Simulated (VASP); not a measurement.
In BaO (rock salt type) the Ba atom of the primitive cell, with all its periodic images, is moved by 0.06 Å along [111].

```
CELL_PARAMETERS angstrom
0.00000 2.79500 2.79500
2.79500 0.00000 2.79500
2.79500 2.79500 0.00000
ATOMIC_POSITIONS crystal
Ba 0.00620 0.00620 0.00620
O 0.50000 0.50000 0.50000
```

Theory: HSE06, plane waves, standard recommended PAW potentials (VASP).

Cutoff 520 eV; orbitals from an earlier step on the same cell; potentials Ba_sv O; PREC = Accurate; HFSCREEN = 0.208; HFRCUT = -1; PRECFOCK = Normal; k-mesh 4×4×4 Γ-centred; Fermi–Dirac smearing of 0.05 eV; no spin polarisation; no spin–orbit coupling.

Q: What force results?

A: The force on it along the displacement is -0.0345 eV/Å, a force constant of 0.57 eV/Å².

| atom | Fx (eV/Å) | Fy (eV/Å) | Fz (eV/Å) |
| --- | --- | --- | --- |
| Ba1 | -0.0199 | -0.0199 | -0.0199 |
| O2 | 0.0199 | 0.0199 | 0.0199 |

The k-mesh is modest, so these values aren't fully converged in k. Potentials made with PBE were used with another functional.

Timing: the VASP run behind this (2 atoms in its input) took 6.2 min on one MPI rank (processor not recorded). The command was `vasp_std`. The host was shared, so the time is rough.
